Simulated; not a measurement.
# HfSSe: the cell at several levels of theory

The task here is to estimate one member of a computed series from the others.

Code: an electronic-structure code. PAW datasets, plane waves, zero pressure. Spin-unpolarised throughout. Whether this structure exists isn't addressed.

## Starting point

In-plane lattice: a = 3.752 Å, b = 3.752 Å, γ = 120.0°; thickness between the outer nuclei 3.66 Å. Near Hf stand 3 S at 2.84 Å and 3 Se at 2.84 Å; near S stand 3 Hf at 2.84 Å; near Se stand 3 Hf at 2.84 Å.

Coordinates:

```
Hf S Se
1.0
     3.75213    0.00000    0.00000
    -1.87606    3.24944    0.00000
     0.00000    0.00000   18.00000
Hf S Se
1 1 1
Direct
  0.33333 0.66667 0.50000
  0.66667 0.33333 0.60176
  0.66667 0.33333 0.39824
```
The sheet repeats along a and b alone.

Set-up of the first run:

The input, input.yaml:

```yaml
crystal:
  lattice:
    - [3.752126735, 0.0, 0.0]
    - [-1.8760633675, 3.2494370707, 0.0]
    - [0.0, 0.0, 18.0]
  atoms:
    - { symbol: Hf, position: [0.3333333333, 0.6666666667, 0.5] }
    - { symbol: S, position: [0.6666666667, 0.3333333333, 0.6017637172] }
    - { symbol: Se, position: [0.6666666667, 0.3333333333, 0.3982362828] }
  periodic: [true, true, false]
kpoints:
  mp_grid: { grid: [12, 12, 1] }
hamiltonian:
  xc: pbe
scf:
  occupations: { method: fermi_dirac, width: 0.02 }
relax:
  f_tol: 0.005
  cell: {}
output:
  write_density: true
  write_potential: true
  elf: true
  volumetric_format: npy
```

Among the steps run: PBE: cell and atoms; r2SCAN: cell and atoms; Relaxation with PBEsol; Relaxation with LDA; HSE06: cell and atoms.

One table of the session follows, with a row left open; its other results are not shown here.

It belongs to the step «The cells side by side». 

```
 level  a (Å)  area (Å²/atom)
   PBE  3.609           3.761
r2SCAN  3.605           3.751
PBEsol  3.553           3.645
   LDA  3.519           3.574
 HSE06      ?               ?
```

Estimate the missing values for HSE06.

**Answer.** a (Å): 3.606; area (Å²/atom): 3.755. In the column «a (Å)» it lies between r2SCAN (3.605) and PBE (3.609).

From the start to the first minimum the area moved by -7.5 %. LDA gives the smallest cell and PBE the largest; they differ by 5.2 % in area, a mean of 2.6 % in length. The meshes differ: PBE 12×12×1, r2SCAN 12×12×1, PBEsol 12×12×1, LDA 12×12×1, HSE06 6×6×1.

Caveats from the session: Warnings in the runs' records: band table not solved further, slab cell height set, xc potential rough in thin density.

Wall-clock times with 3 atoms in the input: LDA relaxation, 47 s; PBEsol relaxation, 52 s; PBE relaxation, 66 s; r2SCAN relaxation, 69 s; HSE06 relaxation, 2.6 min. They ran on one NVIDIA H100 GPU, with 2 threads of AMD EPYC 7R13 (Zen 3). The times give a sense of scale, and aren't a controlled comparison. The hosts were shared with other jobs. The program was a development build.
